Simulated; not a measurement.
Level of theory: DFT PBE, scalar-relativistic, plane waves, PAW. Plane waves to 420 eV, a 6×6×6 mesh through Γ for the 10-atom cell and 0.02 eV Gaussian smearing; no spin polarisation.

Formation energies are uncorrected and refer to the elements' standard structures at the same level (O₂ as a molecule).

Q: Give a relaxed trial structure of a trigonal semiconductor with formula Y3ScO6, with a gap near 3.0 eV, a formation energy near −3.49 eV/atom and about 14 Å³ per atom, in a cell of 10 atoms.

A: Y3ScO6, space group R3m (No. 160). Y on its first site has 3 O at 2.22 Å, 4 O at 2.49–2.59 Å, 1 O at 3.49 Å and 3 Sc at 3.57 Å; Y on its second site has 3 O at 2.23 Å, 4 O at 2.45–2.50 Å, 9 Y at 3.63–3.67 Å and 3 Sc at 3.85 Å; Sc is surrounded by 1 O at 1.96 Å, 4 O at 2.12–2.16 Å, 3 Y at 3.57 Å, 6 Sc at 3.63 Å and 3 Y at 3.85 Å; O on its first site is surrounded by 3 Sc at 2.12 Å and 1 Y at 2.59 Å; 6 more sites not described.

```cif
data_structure
_symmetry_space_group_name_H-M 'P 1'
_symmetry_Int_Tables_number 1
_cell_length_a 12.2896
_cell_length_b 12.2896
_cell_length_c 12.2896
_cell_angle_alpha 17.006
_cell_angle_beta 17.006
_cell_angle_gamma 17.006
_cell_volume 138.50
loop_
_atom_site_label
_atom_site_type_symbol
_atom_site_fract_x
_atom_site_fract_y
_atom_site_fract_z
_atom_site_occupancy
Y1 Y 0.83942 0.83942 0.83942 1
Y2 Y 0.67462 0.67462 0.67462 1
Y3 Y 0.09080 0.09080 0.09080 1
Sc1 Sc 0.25228 0.25228 0.25228 1
O1 O 0.91070 0.91070 0.91070 1
O2 O 0.74341 0.74341 0.74341 1
O3 O 0.19291 0.19291 0.19291 1
O4 O 0.02844 0.02844 0.02844 1
O5 O 0.30632 0.30632 0.30632 1
O6 O 0.46921 0.46921 0.46921 1
```

The volume per atom is 13.85 Å³ and the density is 4.89 g/cm³. The formation energy is −3.488 eV/atom and the gap on the 6×6×6 mesh of the 10-atom cell is 2.98 eV.

The structure comes from a generated guess, relaxed at this level; another structure or a mixture of phases may lie lower. The answer needn't be unique; the calculation gave this one.

Kohn–Sham gaps at this level usually fall short of measured ones. This cell was reached by moving the atoms of another relaxed cell at random and relaxing again, last within the group found; it had no such test of its own.

Wall time of the runs with 10 atoms in the input, where recorded: PBE single point, 8.7 s; PBE cell relaxation, 32 s. They ran on 4 threads of Intel Xeon at 2.7 GHz. Launch command: `dft run input.yaml --threads 4 --pin off --max-ram 8192MiB --backend cpu --events-out ev --progress --plain --runs-dir out`. The times give a sense of scale, and aren't a controlled comparison. The hosts were shared with other jobs. The program was a development build.
